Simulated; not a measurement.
All numbers below come from an electronic-structure code, DFT PBE, scalar-relativistic, plane waves, PAW. All cells share a 420 eV cutoff and Γ-centred k meshes spaced at most about 0.3 Å⁻¹ (about 0.25 or finer for metals, 2π included). No spin polarisation.

These are static total energies at zero pressure.

Two relaxed structures of LaZr₂O₂:

A.

```cif
data_structure
_symmetry_space_group_name_H-M 'Immm'
_symmetry_Int_Tables_number 71
_cell_length_a 3.5142
_cell_length_b 4.4262
_cell_length_c 11.0633
_cell_angle_alpha 90.000
_cell_angle_beta 90.000
_cell_angle_gamma 90.000
_cell_volume 172.09
loop_
_atom_site_label
_atom_site_type_symbol
_atom_site_symmetry_multiplicity
_atom_site_Wyckoff_symbol
_atom_site_fract_x
_atom_site_fract_y
_atom_site_fract_z
_atom_site_occupancy
La1 La 2 d 0.00000 0.50000 0.00000 1
Zr1 Zr 4 j 0.00000 0.50000 0.69129 1
O1 O 4 i 0.50000 0.50000 0.82980 1
```

B.

```cif
data_structure
_symmetry_space_group_name_H-M 'P-3m1'
_symmetry_Int_Tables_number 164
_cell_length_a 3.3504
_cell_length_b 3.3504
_cell_length_c 8.4371
_cell_angle_alpha 90.000
_cell_angle_beta 90.000
_cell_angle_gamma 120.000
_cell_volume 82.02
loop_
_atom_site_label
_atom_site_type_symbol
_atom_site_symmetry_multiplicity
_atom_site_Wyckoff_symbol
_atom_site_fract_x
_atom_site_fract_y
_atom_site_fract_z
_atom_site_occupancy
La1 La 1 a 0.00000 0.00000 0.00000 1
Zr1 Zr 2 d 0.66667 0.33333 0.65462 1
O1 O 2 d 0.66667 0.33333 0.19389 1
```

Question: Which form is favoured at zero pressure, and by what margin per atom?

Answer: B is lower, by 32 meV/atom. A has space group Immm (No. 71), 17.2 Å³/atom and no gap on its mesh; B has space group P-3m1 (No. 164), 16.4 Å³/atom and no gap. Counting O atoms around La and Zr (those within 1.25 times the shortest such distance or 1.15 times the sum of covalent radii, 1.27 where that leaves under three), A has La 4, Zr 4 and B has La 6, Zr 3. The denser one is the lower, and pressure would at first widen the difference. In A, La is surrounded by 4 O at 2.58 Å, 10 Zr at 3.42–3.53 Å and 2 La at 3.51 Å; Zr is surrounded by 4 O at 2.23–2.33 Å, 4 Zr at 3.11 Å, 5 La at 3.42–3.53 Å and 2 Zr at 3.51 Å; O is surrounded by 4 Zr at 2.23–2.33 Å and 2 La at 2.58 Å. In B, La has 6 O at 2.53 Å, 6 La at 3.35 Å and 6 Zr at 3.50 Å; Zr has 3 O at 2.32 Å, 9 Zr at 3.25–3.35 Å and 3 La at 3.50 Å; O has 3 Zr at 2.32 Å and 3 La at 2.53 Å. Both come from invented guesses. The lowest form computed isn't among them: it has space group R-3m (No. 166), 16.4 Å³/atom and lies 82 meV/atom below the best shown.

In Immm, P-3m1 an odd number of electrons in the primitive cell allows no gap without spin; a larger cell or a magnetic state could open one. A magnetic state wasn't ruled out in cells without spin, among them Immm, P-3m1. Cells relaxed within their symmetry can be saddle points. Some candidate types were left out of the draw beforehand, so a known form may be missing.
